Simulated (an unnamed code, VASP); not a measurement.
This is a calculation of CuO for the unnamed code.

input.yaml

```yaml
crystal:
  lattice:
    - [2.83632511, 0.0, 0.0]
    - [-1.41816255, 2.4563296, 0.0]
    - [0.0, 0.0, 2.76811278]
  atoms:
    - { symbol: Cu, position: [0.0, 0.0, 0.0] }
    - { symbol: O, position: [0.6666666667, 0.3333333333, 0.5] }
hamiltonian:
  xc: pbe
  pseudopotentials: { kind: paw }
kpoints:
  mp_grid: { grid: [11, 11, 10] }
scf:
  occupations: { method: fermi_dirac, width: 0.05 }
output:
  forces: true
  stress: true
  eigenvalues: true
```

Potentials or basis: unnamed-code PAW.

Command:

```sh
$ dft run input.yaml --threads 2 --pin off --max-ram 5120MiB --backend cpu --events-out ev --progress --plain --runs-dir out
```

Question: Set up the same calculation for VASP 6.6.1. Potentials there: VASP PAW PBE potentials, release 64 (Cu, O).

Answer: As run (the cutoff follows the program's own potentials):

File INCAR:

```
SYSTEM = CuO
  PREC = Accurate
  ENCUT = 520
  EDIFF = 1E-7
  ISMEAR = -1
  SIGMA = 0.05
  LREAL = .False.
  LASPH = .True.
  NELM = 60
  ALGO = Normal
  ISIF = 2
  LWAVE = .False.
  LCHARG = .True.
  GGA = PE
  LELF = .True.
  LVHAR = .True.
  NBANDS = 16
```

Contents of KPOINTS:

```
regular mesh
0
Gamma
  11 11 10
  0 0 0
```

File POSCAR:

```
CuO
1.0
    2.8363251100      0.0000000000      0.0000000000
   -1.4181625500      2.4563296000      0.0000000000
    0.0000000000      0.0000000000      2.7681127800
Cu O
1 1
Direct
    0.0000000000      0.0000000000      0.0000000000
    0.6666666667      0.3333333333      0.5000000000
```

Potentials or basis: VASP PAW PBE potentials, release 64 (Cu, O).

Launch:

```console
$ cat potpaw_PBE.64/Cu/POTCAR potpaw_PBE.64/O/POTCAR > POTCAR
$ mpirun -np 1 vasp_std > vasp.out
```

Both were run:

|  | VASP | unnamed code | unnamed code less VASP |
| --- | --- | --- | --- |
| gap on the k mesh at the Fermi level (eV) | none | none | - |
| pressure (GPa) | -0.2 | -0.5 | -0.29 |
| largest component of the traceless stress (GPa) | 6.87 | 6.86 | -0.009 |

A gap of «none» marks a metal or a gap that the smearing closes. The two sets of potentials don't hold the same shells in valence.

Caveats: an odd number of electrons without spin polarisation forces a metal; a magnetic or distorted state may lie lower; the run has no spin polarisation; semilocal functionals often make such compounds metallic where correlation or magnetic order opens a gap, which also shifts bond lengths; the pressure holds a Pulay correction of +0.7 GPa for the finite cutoff (unnamed code).

Time and hardware:

- unnamed code: 4.2 s of wall time on 2 threads of an AMD EPYC (Zen 3), started by `dft run input.yaml --threads 2 --pin off --max-ram 5632MiB --backend cpu --events-out ev --progress --plain --runs-dir out`.

Each run was timed once on a shared host, so it is rough. A run may also have computed things that aren't shown. The unnamed code was a development build. These times show the scale of the cost.
